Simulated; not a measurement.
# BaS (CsCl type): a single-point run

The task is a single-point run on BaS (CsCl type). The structure is shown as the input types it.

Method: DFT, PBE, all-electron LAPW, scalar-relativistic.

### Step 1. The structure to begin with

The structure is cubic, space group Pm-3m (No. 221). Conventional cell: a = 1.497 Å, b = 1.497 Å, c = 1.497 Å, α = 90.00°, β = 90.00°, γ = 90.00°. Around Ba (site symmetry m-3m) lie 8 S at 1.30 Å. Around S (site symmetry m-3m) lie 8 Ba at 1.30 Å.

Structure file:

```cif
data_structure
_symmetry_space_group_name_H-M 'Pm-3m'
_symmetry_Int_Tables_number 221
_cell_length_a 1.4974
_cell_length_b 1.4974
_cell_length_c 1.4974
_cell_angle_alpha 90.000
_cell_angle_beta 90.000
_cell_angle_gamma 90.000
_cell_volume 3.36
loop_
_atom_site_label
_atom_site_type_symbol
_atom_site_symmetry_multiplicity
_atom_site_Wyckoff_symbol
_atom_site_fract_x
_atom_site_fract_y
_atom_site_fract_z
_atom_site_occupancy
Ba1 Ba 1 a 0.00000 0.00000 0.00000 1
S1 S 1 b 0.50000 0.50000 0.50000 1
```

### Step 2. Input and run

input.yaml

```yaml
crystal:
  lattice:
    - [1.49740474, 0.0, 0.0]
    - [0.0, 1.49740474, 0.0]
    - [0.0, 0.0, 1.49740474]
  atoms:
    - { symbol: Ba, position: [0.0, 0.0, 0.0] }
    - { symbol: S, position: [0.5, 0.5, 0.5] }
kpoints:
  mp_grid: { grid: [10, 10, 10] }
  band_path:
    path:
      - [0.0, 0.0, 0.0]
      - [0.0, 0.5, 0.0]
      - [0.5, 0.5, 0.0]
      - [0.0, 0.0, 0.0]
      - [0.5, 0.5, 0.5]
      - [0.0, 0.5, 0.0]
      - [0.5, 0.5, 0.5]
      - [0.5, 0.5, 0.0]
    npoints: 8
scf:
  occupations: { method: fermi_dirac, width: 0.05 }
  max_iter: 50
hamiltonian:
  xc: pbe
  pseudopotentials: { kind: all_electron, lapw: { basis_error: 0.001 } }
output:
  forces: true
  stress: true
  eigenvalues: true
  populations: true
```

Started as:

```
> dft run input.yaml --threads 1 --pin off --max-ram 2048MiB --backend cpu --events-out ev --progress --plain --runs-dir out
```

What happens when this is run?

This run ends as converged. It gives a pressure of 35140 GPa, which is large; a structure far from rest gives such values too, whatever the setting.

The structure is squeezed far below its natural size. The shortest distance in the input is 1.30 Å, between atoms 1 (Ba) and 2 (S).

Remedy: use the intended lattice or bond lengths.

Of two timed runs behind this (inputs of 2 atoms), the shorter needed 5.9 s of wall time and the longer 16 s, on one thread of Intel Xeon 6975P-C (Granite Rapids). The hosts were shared, and the program was a development build.
